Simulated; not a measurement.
**Zn, A15: geometry optimisation**

Computed with an electronic-structure code, DFT, PBEsol, plane waves (420 eV) with PAW, scalar-relativistic. (PAW data from PBE, frozen cores regenerated.)

k-point mesh 5×5×5, Fermi-Dirac smearing 0.1 eV, no spin polarisation. Cell and atoms relax.

Starting structure:

```yaml
crystal:
  lattice:
    - [4.9553948694, 0.0, 0.0]
    - [0.0, 4.9553948694, 0.0]
    - [0.0, 0.0, 4.9553948694]
  atoms:
    - { symbol: Zn, position: [0.0, 0.0, 0.0] }
    - { symbol: Zn, position: [0.5, 0.5, 0.5] }
    - { symbol: Zn, position: [0.25, 0.0, 0.5] }
    - { symbol: Zn, position: [0.75, 0.0, 0.5] }
    - { symbol: Zn, position: [0.5, 0.25, 0.0] }
    - { symbol: Zn, position: [0.5, 0.75, 0.0] }
    - { symbol: Zn, position: [0.0, 0.5, 0.25] }
    - { symbol: Zn, position: [0.0, 0.5, 0.75] }
hamiltonian:
  xc: pbesol
  pseudopotentials:
    kind: paw
    paw:
      Zn: "pseudopotentials/Zn.paw"
basis:
  ecutwfc: 420
  fft_grid_basis: typed
kpoints:
  mp_grid: { grid: [5, 5, 5], shift: [0, 0, 0] }
magnetization:
  spin_polarized: false
scf:
  occupations: { method: fermi_dirac, width: 0.1 }
relax:
  max_steps: 60
  f_tol: 0.01
  cell: {}
```

Q: The pressure at the start is -4.6 GPa. By how much does the volume change?

A: From 15.21 to 14.29 Å³ per atom, -6.0 %. The final cell has a = 4.854 Å.

Q: How much energy does the relaxation gain?

A: 14.2 meV per atom.

Path of the relaxation (the plane waves are chosen anew near the end, which can shift the energy a little):

```json
{"step": "0", "E − E(final) (meV/atom)": "14.18", "V (Å³/atom)": "15.211", "P (GPa)": "-4.62", "max force (eV/Å)": "0.000"}
{"step": "1", "E − E(final) (meV/atom)": "0.29", "V (Å³/atom)": "14.492", "P (GPa)": "-1.18", "max force (eV/Å)": "0.000"}
{"step": "2", "E − E(final) (meV/atom)": "-0.59", "V (Å³/atom)": "14.262", "P (GPa)": "0.18", "max force (eV/Å)": "0.000"}
{"step": "3", "E − E(final) (meV/atom)": "-0.59", "V (Å³/atom)": "14.292", "P (GPa)": "0.00", "max force (eV/Å)": "0.000"}
{"step": "4", "E − E(final) (meV/atom)": "0.00", "V (Å³/atom)": "14.292", "P (GPa)": "-0.02", "max force (eV/Å)": "0.000"}
```

The PBEsol relaxation behind this (8 atoms in its input) took 5.4 s (wall time) on 4 threads of Arm Neoverse V2, with a peak memory of 0.51 GiB. The command was `dft run input.yaml --threads 4 --pin off --max-ram 8192MiB --backend cpu --events-out ev --progress --plain --runs-dir out`. The host was shared, so the time is rough. The program was a development build.
